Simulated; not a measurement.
## A sheet of ZrIBr under strain

A free-standing layer, 3 atoms in a cell of 3.652 × 3.652 Å at 120° (1H type), 3.78 Å between its outer nuclei, built from a prototype, its stability not tested in these runs. The program: PBE+D3(BJ), PAW, 420 eV, 9×9×1 mesh. It is strained by x per cent equally along both axes, atoms relaxed; y is the tensile stress along x per length. The small cell can't ripple, as a free sheet would under compression.

| x (%) | y (N/m) |
| --- | --- |
| -4.0 | -4.05 |
| -2.0 | -1.83 |
| 0.0 | 0.00 |
| 2.0 | ? |
| 4.0 | 2.77 |
| 7.0 | 4.28 |

Problem. Fit y = c1 x + c2 x² to the other rows, give the stiffness, and predict the missing row.

Solution. Least squares on the rows shown. y = 0.8588 x − 0.03611 x². The stiffness C11 + C12 is 100 c1 = 86 N/m, and the parabola would peak at x = 12 %, far outside the rows, so that is no strength. At x = 2.0 the fit asked for gives 1.57 N/m. The run gave 1.52 N/m, so the fit is 0.05 N/m too high, within the rms miss on the fitted rows (0.05 N/m).

Wall times with 3 atoms in the input, where recorded: PBE+D3(BJ) cell relaxation, 43 s; PBE+D3(BJ) relaxation (5 runs), 41 to 61 s each. They ran on one thread (processor not recorded). This isn't a like-for-like benchmark. The program was a development build.
